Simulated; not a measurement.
Li interstitial in GdTl3, calculated

Computed with a plane-wave PAW code (scalar-relativistic, PAW set soft_2): PBEsol, collinear spin, 420 eV cutoff, k-mesh 3×3×3.

The relaxed host crystal (no gap at this level of theory):

```
Gd Tl
1.0
     4.69341    0.00000    0.00000
     0.00000    4.69341    0.00000
     0.00000    0.00000    4.69341
Gd Tl
1 3
Cartesian
  0.0000 0.0000 0.0000
  0.0000 2.3467 2.3467
  2.3467 2.3467 0.0000
  2.3467 0.0000 2.3467
```

Supercell of 16 atoms, rows of the matrix [[-1,1,1],[1,-1,1],[1,1,-1]] times the cell vectors; Li interstitial at (0.000, 0.000, 0.500) in fractions of the cell above. Atoms are relaxed at the host's cell, from a start shaken by 0.05 Å near the defect.

**Question.** How does the lattice relax around the defect?

**Answer.** Distances from the added Li (Å), by shell of the perfect crystal:

```csv
shell,perfect crystal,"relaxed, charge 0"
2 Gd,2.35,2.64
4 Tl,2.35,2.49
```

| charge | moment of the cell (μB) | moment on Li (μB) | gap of the cell on the mesh (eV) |
| --- | --- | --- | --- |
| 0 | 28.28 | 0.01 | 0.00 |

Formation energy of the neutral defect: 1.65 eV, taking atoms from and to the elements' standard states (no corrections for gases), so it belongs to those chemical potentials alone.

Relaxed cell at charge 0:

```
GdTl3 Li_i charge 0
1.0
    -4.6934    4.6934    4.6934
     4.6934   -4.6934    4.6934
     4.6934    4.6934   -4.6934
Gd Tl Li
4 12 1
Direct
  0.9704 0.9691 0.0010
  0.5331 0.5319 0.0010
  0.5020 0.0001 0.5007
  0.0020 0.5001 0.5006
  0.5171 0.2507 0.2663
  0.0083 0.7498 0.2568
  0.9873 0.2507 0.7365
  0.4954 0.7498 0.7438
  0.7523 0.7506 0.5010
  0.2519 0.2502 0.5009
  0.2521 0.7509 0.0008
  0.7514 0.2501 0.0007
  0.2518 0.5145 0.2647
  0.7521 0.0069 0.2575
  0.7521 0.4939 0.7445
  0.2519 0.9847 0.7349
  0.2522 0.2489 0.0000
```

Caveats: Gd without a U keeps its half-filled shell, but its 4f levels lie too near the Fermi level; open f or d shells may hold a state above the lowest; small supercell, so energies and levels can be off by tenths of an eV; one random start near the defect, so other minima are possible.

Wall time of the runs, where recorded: PBEsol single point (16 atoms), 3.3 s; PBEsol cell relaxation (4 atoms), 4 s; PBEsol relaxation (17 atoms), 85 s. They ran on 8 threads of AMD EPYC 9R45 (Zen 5). Launch command: `dft run input.yaml --threads 8 --pin off --max-ram 14336MiB --backend cpu --events-out ev --progress --plain --runs-dir out`. The times give a sense of scale, and aren't a controlled comparison. The machines were shared, so the times are rough. The program was a development build.
